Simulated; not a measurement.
# Response of FeF2

Input of a DFT run with an electronic-structure code (development build), a test cell that isn't relaxed; energies in eV and lengths in Å:

```yaml
crystal:
  lattice:
    - [4.697, 0.0, 0.0]
    - [0.0, 4.79094, 0.0]
    - [0.0, 0.0, 3.309]
  atoms:
    - { symbol: Fe, position: [0.0, 0.0, 0.0], spin: 4 }
    - { symbol: Fe, position: [0.5, 0.5, 0.5], spin: -4 }
    - { symbol: F, position: [0.301, 0.301, 0.0] }
    - { symbol: F, position: [-0.301, -0.301, 0.0] }
    - { symbol: F, position: [0.801, 0.199, 0.5] }
    - { symbol: F, position: [0.199, 0.801, 0.5] }
kpoints:
  mp_grid: { grid: [2, 2, 3] }
hamiltonian:
  xc: pbe
  pseudopotentials: { kind: paw, source: dft }
  hubbard: [{ species: Fe, l: d, u_eff: 4.0 }]
magnetization:
  spin_polarized: true
scf:
  occupations: { method: fermi_dirac, width: "0.05 eV" }
phonons:
  supercell: [1, 1, 1]
  dielectric: false
```

Command: `dft run input.yaml --backend cpu`

It ran on the program hand-made PAW at the default cutoff.

Caveats: moments end on one start, may not be the lowest state; very coarse k mesh, result far from converged.

Problem. Give the harmonic phonon frequencies (cm⁻¹, i for unstable; at q = 0 without the three modes nearest zero and without LO–TO term) at (0.000, 0.000, 0.000).

Solution. 
(0.000, 0.000, 0.000): 47, 129, 154, 161, 209, 256, 259, 261, 267, 304, 346, 352, 399, 404, 497
